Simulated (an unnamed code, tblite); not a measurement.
## A script for CaS (GFN2-xTB)

These are simulated results from tblite 0.8.0, not measurements. The cell was built from a prototype and was relaxed with r2SCAN in plane waves (unnamed code). Not every such cell is a known phase. All runs are without spin polarisation.

Space group Pm-3m (No. 221), cubic; conventional cell a = 3.477 Å, 21.02 Å³ an atom. Ca is surrounded by 8 S at 3.01 Å; S is surrounded by 8 Ca at 3.01 Å.

tblite solves periodic systems at the zone centre alone, so the script builds a cluster of 3×3×3 conventional cells (54 atoms), which folds in a coarse mesh of k points.

run.py reads:

```python
import json
from ase import Atoms
from ase.build import make_supercell
from ase.units import Bohr, GPa, Hartree
from tblite.interface import Calculator

atoms = Atoms(['Ca', 'S'],
              cell=[[3.476865, 0.0, -0.0], [0.0, 3.476865, 0.0], [-0.0, 0.0, 3.476865]],
              scaled_positions=[[-0.0, -0.0, 0.0], [0.5, 0.5, 0.5]],
              pbc=True)
cluster = make_supercell(atoms, [[3, 0, 0], [0, 3, 0], [0, 0, 3]])
calc = Calculator('GFN2-xTB', cluster.numbers, cluster.positions / Bohr, lattice=cluster.cell[:] / Bohr, periodic=cluster.pbc)
calc.set('temperature', 0.02 / Hartree)
calc.set('max-iter', 150)
res = calc.singlepoint()
levels = res.get('orbital-energies') * Hartree
nv = round(res.get('orbital-occupations').sum() / 2)
cells = len(cluster) // len(atoms)
out = {'energy_per_cell': res.get('energy') * Hartree / cells, 'homo': levels[nv - 1], 'lumo': levels[nv],
       'stress': (-res.get('virial') * Hartree / cluster.get_volume() / GPa).tolist(), 'charges': res.get('charges')[:len(atoms)].tolist(), 'electrons': 2 * nv / cells}
json.dump(out, open('results.json', 'w'))
for key, value in out.items():
    print(key, value)
```

Command: `python run.py`.

The log:

```
------------------------------------------------------------
  cycle        total energy    energy error   density error
------------------------------------------------------------
      1     -90.72878279715  -9.0860798E+01   5.3905658E-01
      2     -100.4606157595  -9.7318330E+00   2.0004100E-01
      3     -100.8422351634  -3.8161940E-01   1.6450880E-01
      4     -101.6800962406  -8.3786108E-01   1.1972499E-01
      5     -101.6392334327   4.0862808E-02   1.2428116E-01
      6     -102.5599407440  -9.2070731E-01   4.4271002E-02
      7     -102.6987741382  -1.3883339E-01   5.8001520E-03
      8     -102.7017796791  -3.0055409E-03   1.7918818E-03
      9     -102.6876939615   1.4085718E-02   1.3552987E-02
     10     -102.6823265332   5.3674283E-03   1.4710792E-02
     11     -102.6920181831  -9.6916500E-03   1.1361716E-02
     12     -102.7019953151  -9.9771320E-03   4.7860218E-04
     13     -102.7016476349   3.4768021E-04   2.0627200E-03
     14     -102.7016564620  -8.8270714E-06   2.0306715E-03
     15     -102.7019923795  -3.3591752E-04   4.4028846E-04
     16     -102.7019607349   3.1644560E-05   7.4788186E-04
     17     -102.7019585020   2.2329374E-06   7.6554179E-04
     18     -102.7020092523  -5.0750286E-05   1.6235292E-05
     19     -102.7020090747   1.7757800E-07   4.8142514E-05
     20     -102.7020092396  -1.6489527E-07   1.7725469E-05
------------------------------------------------------------

energy_per_cell -103.5060747739468
homo -10.87726043288097
lumo -10.747867334295623
stress [[3.0102337353561945, -1.0862162480558188e-05, -1.0862158367957759e-05], [-1.0862162480554348e-05, 3.0102337353686215, -1.0862160236653558e-05], [-1.0862158367875314e-05, -1.0862160236613532e-05, 3.0102337353597695]]
charges [0.6827587660966422, -0.6827832626425674]
electrons 8.0
```

The cycle table is in hartree for the whole cluster, and the lines after it are in eV (the energy for one cell). The printed stress is in GPa and positive in compression, and the pressure is its mean diagonal.

GFN2-xTB gives a gap of 0.13 eV. On the same cell, plane-wave PBE (unnamed code, 8×8×8 k points and the special points) gives a gap of 1.34 eV and r2SCAN a gap of 1.79 eV; on shared hosts these took about 1.4 and 3.9 core-seconds on the 2-atom cell. Semilocal gaps usually lie below measured ones. xTB was fitted to molecules, so gaps, charges and pressures of solids can be far off, and the gap also depends on the size of the cluster.

The same script was run on cells scaled at fixed shape and fractional coordinates:

```json
{"volume (Å³/atom)": "18.49", "energy (meV/atom)": "87.7", "pressure (GPa, positive in compression)": "8.95", "gap (eV)": "1.38"}
{"volume (Å³/atom)": "19.75", "energy (meV/atom)": "32.2", "pressure (GPa, positive in compression)": "5.37", "gap (eV)": "0.64"}
{"volume (Å³/atom)": "21.02", "energy (meV/atom)": "0.0", "pressure (GPa, positive in compression)": "3.01", "gap (eV)": "0.13"}
{"volume (Å³/atom)": "22.28", "energy (meV/atom)": "-21.8", "pressure (GPa, positive in compression)": "2.34", "gap (eV)": "0.00"}
{"volume (Å³/atom)": "23.54", "energy (meV/atom)": "-32.9", "pressure (GPa, positive in compression)": "0.53", "gap (eV)": "0.00"}
```

The minimum lies beyond the largest of these volumes.

xTB was fitted mostly to molecules, and a small cluster samples few k points, so gaps, pressures and kinks along a curve can be far from a solid's.
